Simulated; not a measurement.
Method: DFT PBE, scalar-relativistic, plane waves, PAW. All cells share a 420 eV cutoff and Γ-centred k meshes spaced at most about 0.3 Å⁻¹ (about 0.25 or finer for metals, 2π included). No spin polarisation in the final relaxations.

Temperature and zero-point effects are left out. All come from trial cells, and lower structures may exist.

Task: These unrelaxed guesses for Hf2NO are each relaxed within their symmetry. Order them by the energy at which they end, lowest first.
A.

```cif
data_structure
_symmetry_space_group_name_H-M 'R-3m:H'
_symmetry_Int_Tables_number 166
_cell_length_a 3.2268
_cell_length_b 3.2268
_cell_length_c 16.5327
_cell_angle_alpha 90.000
_cell_angle_beta 90.000
_cell_angle_gamma 120.000
_cell_volume 149.08
loop_
_atom_site_label
_atom_site_type_symbol
_atom_site_symmetry_multiplicity
_atom_site_Wyckoff_symbol
_atom_site_fract_x
_atom_site_fract_y
_atom_site_fract_z
_atom_site_occupancy
Hf1 Hf 6 c 0.00000 0.00000 0.23000 1
N1 N 3 a 0.00000 0.00000 0.00000 1
O1 O 3 b 0.33333 0.66667 0.16667 1
```

B.

```cif
data_structure
_symmetry_space_group_name_H-M 'P-4m2'
_symmetry_Int_Tables_number 115
_cell_length_a 3.2954
_cell_length_b 3.2954
_cell_length_c 4.6657
_cell_angle_alpha 90.000
_cell_angle_beta 90.000
_cell_angle_gamma 90.000
_cell_volume 50.67
loop_
_atom_site_label
_atom_site_type_symbol
_atom_site_symmetry_multiplicity
_atom_site_Wyckoff_symbol
_atom_site_fract_x
_atom_site_fract_y
_atom_site_fract_z
_atom_site_occupancy
Hf1 Hf 2 g 0.50000 0.00000 0.76380 1
N1 N 1 a 0.00000 0.00000 0.00000 1
O1 O 1 c 0.50000 0.50000 0.50000 1
```

C.

```cif
data_structure
_symmetry_space_group_name_H-M 'P4/mmm'
_symmetry_Int_Tables_number 123
_cell_length_a 3.4141
_cell_length_b 3.4141
_cell_length_c 4.8382
_cell_angle_alpha 90.000
_cell_angle_beta 90.000
_cell_angle_gamma 90.000
_cell_volume 56.39
loop_
_atom_site_label
_atom_site_type_symbol
_atom_site_symmetry_multiplicity
_atom_site_Wyckoff_symbol
_atom_site_fract_x
_atom_site_fract_y
_atom_site_fract_z
_atom_site_occupancy
Hf1 Hf 1 b 0.00000 0.00000 0.50000 1
Hf2 Hf 1 c 0.50000 0.50000 0.00000 1
N1 N 1 a 0.00000 0.00000 0.00000 1
O1 O 1 d 0.50000 0.50000 0.50000 1
```

D.

```cif
data_structure
_symmetry_space_group_name_H-M 'P4/mmm'
_symmetry_Int_Tables_number 123
_cell_length_a 3.0317
_cell_length_b 3.0317
_cell_length_c 6.4736
_cell_angle_alpha 90.000
_cell_angle_beta 90.000
_cell_angle_gamma 90.000
_cell_volume 59.50
loop_
_atom_site_label
_atom_site_type_symbol
_atom_site_symmetry_multiplicity
_atom_site_Wyckoff_symbol
_atom_site_fract_x
_atom_site_fract_y
_atom_site_fract_z
_atom_site_occupancy
Hf1 Hf 2 h 0.50000 0.50000 0.21500 1
N1 N 1 a 0.00000 0.00000 0.00000 1
O1 O 1 b 0.00000 0.00000 0.50000 1
```

Result: A (ends in R-3m, 0 meV/atom), C (ends in P4/mmm, 60 meV/atom), B (ends in P-4m2, 115 meV/atom), D (ends in P4/mmm, 0.67 eV/atom).

Spin–orbit coupling, which can matter for Hf, is left out. In R-3m, P4/mmm at 11.8 Å³/atom, P-4m2, P4/mmm at 11.4 Å³/atom an odd number of electrons in the primitive cell allows no gap without spin; a larger cell or a magnetic state could open one. Cells relaxed within their symmetry can be saddle points. Some structure types and database cells were kept out of the candidates from the start, so a known form may be missing.

Run times: 4 of the runs behind this (PBE cell relaxation; inputs of 4 atoms) took 1.7 to 12 min of wall time each, on one thread of Intel Xeon Platinum 8259CL (Skylake/Cascade Lake). Launch command: `dft run input.yaml --threads 1 --pin off --max-ram 2560MiB --backend cpu --events-out ev --progress --plain --runs-dir out`. The hosts were shared, so the times are rough. The program was a development build.
